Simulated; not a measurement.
# Equation of state of antimony, bcc

Computed with DFT, BLYP, plane waves (420 eV) with PAW, scalar-relativistic. (PAW data from PBE, frozen cores regenerated.)

The cell is scaled uniformly from the relaxed one, with fractional coordinates and shape fixed. Energies are extrapolated to zero smearing, pressures are those at the given smearing. Magnetic state: spin not included.

| V (Å³/atom) | E − E₀ (meV/atom) | P (GPa) |
| --- | --- | --- |
| 26.351 | 81.0 | 7.94 |
| 27.549 | 34.2 | 4.77 |
| 28.747 | 8.6 | 2.23 |
| 29.945 | 0.1 | 0.20 |
| 31.142 | 5.1 | -1.43 |
| 32.340 | 20.9 | -2.73 |
| 33.538 | 45.4 | -3.78 |

Q: Fit a third-order Birch-Murnaghan equation.

A: V₀ = 30.06 Å³/atom, B₀ = 44 GPa, B₀′ = 4.6.

Cost: 7 timed runs behind this (BLYP equation of state) took 0.82 to 1.2 s of wall time each (median 0.87 s), on 2 threads (processor not recorded). The program was a development build.
